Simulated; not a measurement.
The calculation used DFT PBE, scalar-relativistic, plane waves, PAW. Settings: cutoff 420 eV, Γ-centred meshes spaced at most about 0.3 Å⁻¹, and about 0.25 Å⁻¹ or finer for metals (2π included), Gaussian smearing. Spin is collinear.

All energies are static (0 K, no zero-point motion).

Problem. Order these relaxed structures of Mn3B2P by energy, lowest first, with the energy over the lowest of them.
1. (parallel moments up to 0.9 μB) Space group P-3m1 (No. 164), trigonal, a = 3.530 Å, c = 5.280 Å. Around Mn on a site of symmetry 3m lie 1 B at 2.04 Å, 3 P at 2.27 Å, 3 B at 2.38 Å and 3 Mn at 2.61 Å; Mn on a site of symmetry -3m has 6 B at 2.08 Å, 6 Mn at 2.61 Å and 2 P at 2.64 Å; B has 4 Mn at 2.04–2.08 Å, 3 B at 2.20 Å and 3 Mn at 2.38 Å; around P lie 6 Mn at 2.27 Å and 2 Mn at 2.64 Å.
2. (parallel moments up to 1.6 μB, with smaller opposite ones on B) Space group P6/mmm (No. 191), hexagonal, a = 5.108 Å, c = 2.875 Å. Mn is surrounded by 4 B at 2.06 Å, 4 Mn at 2.55 Å and 2 P at 2.55 Å; B is surrounded by 6 Mn at 2.06 Å; around P lie 6 Mn at 2.55 Å and 2 P at 2.88 Å.

Solution. 1 (0 meV/atom), 2 (33 meV/atom). Counting B or P atoms around Mn (for each partner element, those within 1.25 times its shortest distance or 1.15 times the sum of covalent radii, where it is the nearest in units of that sum or under 1.3; a plus sign parts groups by distance over the sum of covalent radii; a slash parts the counts of unlike sites): cell 1 has Mn 4+3/6+2; cell 2 has Mn 6. Both come from invented guesses. The lowest form computed isn't among them: it has space group P-3m1 (No. 164), 10.1 Å³/atom and lies 38 meV/atom below the best shown.

The magnetic state reached may not be the lowest. Cells relaxed within their symmetry can be saddle points. Some candidate types were left out of the draw beforehand, so a known form may be missing.
